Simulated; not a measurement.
**SnSeS: levels at named points**

One table from this session's results is given with a row withheld; the runs are named, their logs left out.

Method: DFT PBE+D3(BJ), scalar-relativistic, plane waves, PAW.

That is the level of the relaxation; later steps name their own.

## The starting structure

The structure is triclinic, space group P1 (No. 1). The conventional cell has a = 6.005 Å, b = 6.450 Å, c = 9.853 Å, α = 109.11°, β = 90.00°, γ = 90.00°. Sn (site symmetry 1) is surrounded by 4 Se at 2.62 Å and 2 S at 2.62 Å. Sn (site symmetry 1) is surrounded by 3 Se at 2.62 Å and 3 S at 2.62 Å. Sn (site symmetry 1) is surrounded by 4 S at 2.62 Å and 2 Se at 2.62 Å. Sn (site symmetry 1) is surrounded by 2 S at 2.62 Å and 4 Se at 2.62 Å. Se (site symmetry 1) is surrounded by 3 Sn at 2.62 Å. Only part of the 15 independent sites is listed.

Structure file:

```cif
data_structure
_symmetry_space_group_name_H-M 'P1'
_symmetry_Int_Tables_number 1
_cell_length_a 6.0051
_cell_length_b 6.4502
_cell_length_c 9.8529
_cell_angle_alpha 109.107
_cell_angle_beta 90.000
_cell_angle_gamma 90.000
_cell_volume 360.62
loop_
_atom_site_label
_atom_site_type_symbol
_atom_site_symmetry_multiplicity
_atom_site_Wyckoff_symbol
_atom_site_fract_x
_atom_site_fract_y
_atom_site_fract_z
_atom_site_occupancy
Sn1 Sn 1 a 0.00000 0.80000 0.60000 1
Sn2 Sn 1 a 0.00000 0.40000 0.80000 1
Sn3 Sn 1 a 0.00000 0.60000 0.20000 1
Sn4 Sn 1 a 0.00000 0.20000 0.40000 1
Sn5 Sn 1 a 0.00000 0.00000 0.00000 1
Se1 Se 1 a 0.75000 0.46667 0.60000 1
Se2 Se 1 a 0.75000 0.06667 0.80000 1
Se3 Se 1 a 0.75000 0.26667 0.20000 1
S1 S 1 a 0.75000 0.86667 0.40000 1
S2 S 1 a 0.75000 0.66667 0.00000 1
Se4 Se 1 a 0.25000 0.53333 0.40000 1
Se5 Se 1 a 0.25000 0.13333 0.60000 1
S3 S 1 a 0.25000 0.33333 0.00000 1
S4 S 1 a 0.25000 0.93333 0.20000 1
S5 S 1 a 0.25000 0.73333 0.80000 1
```

The first run:

(A quick probe on a coarse mesh, which set the mesh and smearing, is not shown.)

Contents of input.yaml:

```yaml
crystal:
  lattice:
    - [0.0, 0.0, -6.00511765]
    - [0.0, -6.45021362, 0.0]
    - [-9.31008142, 3.22510681, 0.0]
  atoms:
    - { symbol: Sn, position: [0.0, 0.8, 0.6] }
    - { symbol: Sn, position: [0.0, 0.4, 0.8] }
    - { symbol: Sn, position: [0.0, 0.6, 0.2] }
    - { symbol: Sn, position: [0.0, 0.2, 0.4] }
    - { symbol: Sn, position: [0.0, 0.0, 0.0] }
    - { symbol: Se, position: [0.75, 0.46666667, 0.6] }
    - { symbol: Se, position: [0.75, 0.06666667, 0.8] }
    - { symbol: Se, position: [0.75, 0.26666667, 0.2] }
    - { symbol: S, position: [0.75, 0.86666667, 0.4] }
    - { symbol: S, position: [0.75, 0.66666667, 0.0] }
    - { symbol: Se, position: [0.25, 0.53333333, 0.4] }
    - { symbol: Se, position: [0.25, 0.13333333, 0.6] }
    - { symbol: S, position: [0.25, 0.33333333, 1.0] }
    - { symbol: S, position: [0.25, 0.93333333, 0.2] }
    - { symbol: S, position: [0.25, 0.73333333, 0.8] }
basis:
  ecutwfc: 420
kpoints:
  mp_grid: { grid: [4, 4, 4] }
hamiltonian:
  xc: pbe
  dispersion: d3bj
scf:
  occupations: { method: gaussian, width: 0.1 }
output:
  forces: true
  stress: true
  eigenvalues: true
relax:
  adjacent_minimum: "off"
  f_tol: 0.05
  max_steps: 80
  cell: { stress_tol: 0.5 }
```

Launch:

```bash
> dft run input.yaml --threads 4 --pin off --max-ram 10240MiB --backend cpu --events-out ev --progress --plain --runs-dir out
```

Among the steps run: Rough relaxation on the coarse mesh; Full relaxation; Band edges over the whole zone; Levels with PBE+D3(BJ); The run at PBE+D3(BJ) on the hybrid's mesh; The run at HSE06; The run at PBE+D3(BJ), spin-orbit coupling.

One of the session's tables, all rows but one given; the rest of the session is left out.

```
                          level  gap (eV)  least direct gap (eV)
                     PBE+D3(BJ)      0.67                   1.12
PBE+D3(BJ) on the hybrid's mesh      0.67                   1.12
                          HSE06      1.36                   1.79
PBE+D3(BJ), spin-orbit coupling         ?                      ?
```

**Question.** Estimate the row for PBE+D3(BJ), spin-orbit coupling.

As computed: gap (eV): 0.66; least direct gap (eV): 1.11. In the column «gap (eV)» it is the lowest.

Gaps are by band count over the mesh and the named points; a gap of 0 means that the bands overlap or touch.

Run times: 8 timed runs behind this (inputs of 15 atoms) took 4.6 s to 8.1 min of wall time each (median 2.1 min), on 4 threads of Intel Xeon 6975P-C (Granite Rapids). Among them: PBE+D3(BJ) single point, 15 s; PBE+D3(BJ) cell relaxation (2 runs), 2.5 to 3.4 min each. The times give a sense of scale, and aren't a controlled comparison. The hosts were shared, and the program was a development build.
